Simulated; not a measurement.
**Settings compared: CdBiBrO2**

Input:

```yaml
crystal:
  lattice:
    - [7.704367, 0.0, 0.0]
    - [0.0, 4.203296, 0.0]
    - [-1.229665, 0.0, 6.028349]
  atoms:
    - { symbol: O, position: [0.864, 0.25, 0.513] }
    - { symbol: O, position: [0.136, 0.75, 0.487] }
    - { symbol: O, position: [0.4, 0.25, 0.555] }
    - { symbol: O, position: [0.6, 0.75, 0.445] }
    - { symbol: Br, position: [0.8182, 0.75, 0.036] }
    - { symbol: Br, position: [0.1818, 0.25, 0.964] }
    - { symbol: Cd, position: [0.9092, 0.75, 0.6637] }
    - { symbol: Cd, position: [0.0908, 0.25, 0.3363] }
    - { symbol: Bi, position: [0.5954, 0.25, 0.3101] }
    - { symbol: Bi, position: [0.4046, 0.75, 0.6899] }
  symmetry: { tolerance: 0.0003 }
kpoints:
  mp_grid: { grid: [3, 4, 3], shift: [0, 0, 0] }
magnetization:
  spin_polarized: false
scf:
  occupations: { method: cold, width: 0.2568 }
hamiltonian:
  pseudopotentials: { kind: paw }
  xc: pbe
basis:
  ecutwfc: 420
output:
  forces: true
  stress: true
  eigenvalues: true
```

The command:

```bash
dft run input.yaml --threads 1 --pin off --max-ram 2560MiB --backend cpu --events-out ev --progress --plain --runs-dir out
```

Origin of the cell: a known structure type with other elements, at an estimated volume, so it need not be a known compound.

Output of this run (shortened):

```
SCF iter   1: F=—  HF=-49138.969662 eV  Δρ=1.82e-3  dr2=8.93e-3
SCF iter   2: F=—  HF=-49138.970368 eV  S|Δr|=    0.00e0  Δρ=1.03e-3  dr2=1.41e-3
SCF iter   3: F=—  HF=-49138.970656 eV  S|Δr|=    0.00e0  Δρ=5.02e-4  dr2=5.01e-4
SCF iter   4: F=—  HF=-49138.970802 eV  S|Δr|=    0.00e0  Δρ=1.59e-4  dr2=4.82e-5
SCF iter   5: F=—  HF=-49138.971034 eV  S|Δr|=    0.00e0  Δρ=7.60e-5  dr2=1.17e-5
SCF iter   6: F=—  HF=-49138.971035 eV  S|Δr|=    0.00e0  Δρ=3.26e-5  dr2=2.07e-6
SCF iter   7: F=—  HF=-49138.971036 eV  S|Δr|=    0.00e0  Δρ=8.82e-6  dr2=1.83e-7
SCF iter   8: F=-49138.971037 eV  HF=-49138.971037 eV  S|Δr|=    0.00e0  Δρ=2.01e-6  dr2=1.16e-8
SCF 1 converged in 8 iterations: F = -49138.971037 eV  dr2 = 1.16e-8
SCF converged after 8 iterations
Stability not checked: this state was not tested for a lower state beside it, because cold or Methfessel-Paxton smearing, or corrected tetrahedra, fill the levels in a way that the test cannot read (fill_not_monotonic; […]
Free energy (F): -49138.971037 eV
Harris-Foulkes:  -49138.971037 eV  (|F-HF|=2.34e-8)
Internal energy: -49138.971037 eV  (E = F + TS)
E sigma→0 (E₀):  -49138.971037 eV
Fermi energy:    9.254858 eV
--- Per-component energies (eV) ---
  E_band       = -1168.997175
  E_kinetic    = 2578.963365
  E_local      = -13909.992558  (includes V_loc(G=0)·N_el)
  E_nonlocal   = 1532.768567
  E_hartree    = 5885.235030
  E_xc         = -1480.139952
  E_vxc        = -1315.199635  (∫ρ·V_xc dr)
  E_paw        = -34622.737146  (= ΣΔE_a)
  E_vpaw       = -1826.014067  (= ΣTr[D̂ρ^β])
  E_aug_tail   = 0.008762  (compensation charges beyond the density's cutoff)
  E_ewald      = -9123.077105
  E_smearing   = 0.000000  (= −TS)
  Σ components = -49138.971037   (vs F -49138.971037, Δ=0.00e0)
--- Forces (eV/Å), atoms counted from 1 ---
  atom   1  O     -0.889871    -0.000000    -0.350601
  atom   2  O      0.889871     0.000000     0.350601
[… 3 lines left out …]
  atom   6  Br     0.661601    -0.000000    -0.508448
  atom   7  Cd     0.214017    -0.000000    -0.747141
  atom   8  Cd    -0.214017     0.000000     0.747141
  atom   9  Bi     0.367466     0.000000     0.489287
  atom  10  Bi    -0.367466    -0.000000    -0.489287
  max |Σ_I F_I| component: 5.55e-17 eV/Å
--- Stress (GPa, compression-positive) ---
        1.106739      -0.000000      -1.485208
       -0.000000       2.972108       0.000000
       -1.485209       0.000000       4.755891
  P = ⅓ Tr σ = 2.9449 GPa (29.449 kbar)
```

The same input was run again with these changes:

1. `hamiltonian.pseudopotentials` { kind: paw } → { kind: paw, source: jth }; `magnetization` { spin_polarized: false } → { spin_polarized: true } (starts: small); typed moments: O1 0.2, O2 0.2, O3 0.2, O4 0.2, Br5 0.2, Br6 0.2, Cd7 0.2, Cd8 0.2, Bi9 0.2, Bi10 0.2
2. `hamiltonian.dispersion` default → d3bjatm; `scf.lower_state_search` default → light; `kpoints.mp_grid.grid` [3, 4, 3] → [4, 5, 4]
3. `scf.mixing.preconditioner` default → local_kerker; `kpoints.mp_grid.grid` [3, 4, 3] → [1, 1, 1]; `scf.initial_density.chi_scale` default → 0.0
4. `basis.ecutwfc` 420 → "50 eV"; `scf.max_iter` default → 50

```tsv
run	end	SCF iterations	P (GPa)	max force component (eV/Å)	moment (μB)	ΔE(σ→0) (meV/atom)
base	converged	8	2.94	0.890	–	0
1	input refused	0	–	–	–	–
2	converged	8	0.98	0.888	–	–
3	converged	9	6.85	2.413	–	184.38
4	converged	17	-1981.46	5.731	–	419056.89
```

Energies are compared only where functional, datasets, charge and starting cell are the same.

Not properties of the system: run 3 (too coarse or loose: `kpoints.mp_grid.grid` = [1, 1, 1]), run 4 (a cutoff far too low).

Caveats of the base run: no spin-orbit coupling, though heavy elements are present; wide smearing.

Run 4: no spin, though holes on the anions or broken bonds may carry moments; the cutoff lies below the datasets' advice; the k mesh is coarse if the cell is a metal.

Time of the base run: 12 s on 1 thread of Arm Neoverse V1, with other jobs on the host, peak memory 0.51 GiB, from the program's own first density.
